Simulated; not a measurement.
## EuBr2: single point with PBE

EuBr2:

```
CELL_PARAMETERS angstrom
2.29941 1.32756 6.95198
-2.29941 1.32756 6.95198
0.00000 -2.65513 6.95198
ATOMIC_POSITIONS crystal
Eu 0.00000 0.00000 0.00000
Br 0.25200 0.25200 0.25200
Br 0.74800 0.74800 0.74800
```

The cell was built by a generator and needn't be a form met in nature.

| Quantity | Value |
| --- | --- |
| Program | unnamed code |
| Task | single point |
| Functional | PBE |
| Potentials or basis | built-in PAW |
| Cutoff | 420 eV (not typed: the program's choice for these potentials) |
| k mesh | 7 × 7 × 7 |
| Occupations | fermi-dirac, width 0.05 eV |
| Spin | collinear spin, ferromagnetic start |
| Starting moments | [8.5, 0.0, 0.0] μB |

* Pressure: -1.8 GPa
* Largest force: 0.475 eV/Å
* Band gap on the k mesh: 0.96 eV, direct
* Net moment: 7.00 μB per cell
* Absolute moment: 7.11 μB per cell
* Site moments: Eu +6.90; Br -0.02 μB

Forces in eV/Å, atoms in the order of the input:
```
Eu   0.000  0.000  0.000
Br   0.000  0.000  0.475
Br   0.000  0.000 -0.475
```

Stress tensor (GPa, compression positive):
```
-1.74  0.00  0.00
 0.00 -1.74  0.00
 0.00  0.00 -1.96
```

Levels at points of the mesh, in eV from the valence-band top:
Spin up:
```tsv
k point	band 15	band 16	band 17	band 18	band 19	band 20	band 21	band 22	band 23	band 24
(0.00, 0.00, 0.00)	-0.10	-0.07	0.00	0.00	0.00	0.96	1.99	1.99	2.45	3.37
```
Spin down:
```csv
k point,band 9,band 10,band 11,band 12,band 13,band 14,band 15,band 16
"(0.00, 0.00, 0.00)",-4.10,-3.47,-3.47,-3.27,1.20,2.73,2.73,3.19
```

It took 10 s on 2 threads of Arm Neoverse V2, on a shared host, peak memory 0.52 GiB.

Caveat: odd divisions of the mesh miss points on the zone boundary, where band edges often lie, so the gap on the mesh can be too wide; spin-orbit coupling is left out, which moves the levels of the heavy elements; without U or exact exchange the f levels are misplaced, which can shift volumes. Expect the measured gap to be larger: semilocal functionals such as PBE lack the derivative discontinuity.
